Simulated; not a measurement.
**Ca3BiN: relaxation**

The input file (plane waves):

```yaml
crystal:
  lattice:
    - [5.003021, 0.0, 0.0]
    - [0.0, 5.003021, 0.0]
    - [0.0, 0.0, 5.003021]
  atoms:
    - { symbol: Bi, position: [0.5, 0.5, 0.5] }
    - { symbol: "N", position: [0.0, 0.0, 0.0] }
    - { symbol: Ca, position: [0.0, 0.5, 0.5] }
    - { symbol: Ca, position: [0.5, 0.0, 0.5] }
    - { symbol: Ca, position: [0.5, 0.5, 0.0] }
  symmetry: { tolerance: 0.0003 }
kpoints:
  mp_grid: { grid: [7, 7, 7], shift: [0, 0, 0] }
magnetization:
  spin_polarized: false
scf:
  occupations: { method: fermi_dirac, width: 0.0805 }
  lower_state_search: "off"
hamiltonian:
  pseudopotentials: { kind: paw }
  xc: pbesol
basis:
  ecutwfc: 420
  fft_grid_basis: typed
relax:
  max_steps: 40
  cell: { p_target: 20.0 }
  f_tol: 0.03
output:
  forces: true
  stress: true
  eigenvalues: true
  bader: true
  populations: true
  elf: true
  write_potential: true
  volumetric_format: npy
  dos:
    e_range: [-12, 8]
    de: 0.05
    projected: { site_lists: { Bi: [Bi], Ca: [Ca], "N": ["N"] } }
  write_density: true
checkpoint:
  read: saved_state
```

Run with:

```bash
dft run input.yaml --threads 2 --pin off --max-ram 2560MiB --backend cpu --events-out ev --progress --plain --runs-dir out
```

Origin of the cell: a known structure type with other elements, at an estimated volume, so it need not be a known compound.

The saved state is a converged single point of the same cell.

Steps («new basis» is an SCF on plane waves selected anew at the same cell):

```tsv
step	ΔH (meV/atom)	max force component (eV/Å)	P (GPa)	volume (Å³)	SCF iterations	step was
1	0.0	0.000	25.86	125.23	6	accepted
2	8.9	0.000	14.35	141.60	7	rejected
3	-25.0	0.000	19.66	133.06	10	accepted
4	-25.1	0.000	19.98	132.61	6	accepted
5	-26.1	0.000	20.03	132.61	6	new basis
```

Before:

Space group Pm-3m (No. 221); the run's cell has a = 5.003 Å, b = 5.003 Å, c = 5.003 Å, α = 90.00°, β = 90.00°, γ = 90.00°. Shortest distances: Bi–Ca 2.50 Å, Ca–N 3.54 Å, Ca–Ca 3.54 Å.

After:

Space group Pm-3m (No. 221); the run's cell has a = 5.099 Å, b = 5.099 Å, c = 5.099 Å, α = 90.00°, β = 90.00°, γ = 90.00°. Shortest distances: Bi–Ca 2.55 Å.

```yaml
crystal:
  lattice:
    - [5.09946, 0.00000, 0.00000]
    - [0.00000, 5.09946, 0.00000]
    - [0.00000, 0.00000, 5.09946]
  atoms:
    - { symbol: Bi, position: [0.50000, 0.50000, 0.50000] }
    - { symbol: N, position: [0.00000, 0.00000, 0.00000] }
    - { symbol: Ca, position: [0.00000, 0.50000, 0.50000] }
    - { symbol: Ca, position: [0.50000, 0.00000, 0.50000] }
    - { symbol: Ca, position: [0.50000, 0.50000, 0.00000] }
```

* Enthalpy lowered by: 26.1 meV/atom
* Volume change: 5.90 %
* Final pressure: 20.03 GPa
* Relaxation steps listed: 5

Caveats: no spin, though holes on the anions or broken bonds may carry moments; no spin-orbit coupling, though heavy elements are present; the relaxation held the start's symmetry, so the end may be a saddle point.

The run took 33 s of wall time on 2 CPU thread(s) of a shared host, from a saved density.
